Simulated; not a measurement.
Fluorite MgF2, relaxed with r2SCAN: 5 runs, each a calculation of independent-particle optics. It is cubic, Fm-3m (No. 225); conventional cell a = 4.923 Å, 9.94 Å³ an atom. Mg is surrounded by 8 F at 2.13 Å; F is surrounded by 4 Mg at 2.13 Å. Simulation only: spin-unpolarised, and no claim that this is the phase found in nature.

```xyz
3
Lattice="0.0000 2.4613 2.4613 2.4613 0.0000 2.4613 2.4613 2.4613 0.0000" Properties=species:S:1:pos:R:3 pbc="T T T"
Mg    0.0000    0.0000    0.0000
F     1.2307    1.2307    1.2307
F     3.6920    3.6920    3.6920
```

On meshes this coarse, single peaks can be features of the mesh. No local fields, no excitons; the zone sum runs over the cells of the mesh, and ε∞ includes the bands left out of the spectrum. Up to four peaks are listed, those above 15 % of the tallest and inside the complete range; the four can differ from row to row. Rows marked drawn have settings drawn at random (some not listed).

```
functional  k mesh  broadening (eV)    scissors (eV)  range (eV)  settings  direct gap on the mesh before scissors (eV)  ε∞ xx  ε∞ yy  ε∞ zz  complete up to (eV)  tallest peaks of mean ε₂ (eV)
       PBE   8×8×8              0.1             0.00        0–23    chosen                                         7.17   2.19   2.19   2.19                 23.0        14.95 15.30 18.00 19.85
    r2SCAN   8×8×8              0.1             0.00        0–23    chosen                                         8.03   2.07   2.07   2.07                 23.0        16.40 17.55 19.15 21.00
       LDA   8×8×8              0.1             0.00        0–23    chosen                                         6.86   2.25   2.25   2.25                 23.0        14.50 14.95 17.55 19.45
       PBE   8×8×8              0.1  2.24 (to HSE06)        0–23    chosen                                         7.17   2.05   2.05   2.05                 23.0        17.15 17.55 20.25 22.05
    PBEsol   4×4×4              0.4             1.50      0.5–10     drawn                                         6.99   2.12   2.12   2.12                 10.0                           none
```

The fundamental gap is indirect (6.50 eV with PBE on 8×8×8); the table holds the direct one.

Timing: 5 timed runs behind this (inputs of 3 atoms) took 2.3 to 7.4 s of wall time each (median 4.9 s), on 4 threads of Arm Neoverse V1. Launch command: `dft run input.yaml --threads 4 --pin off --max-ram 3686MiB --backend cpu --events-out ev --progress --plain --runs-dir out`. The hosts were shared, and the program was a development build.
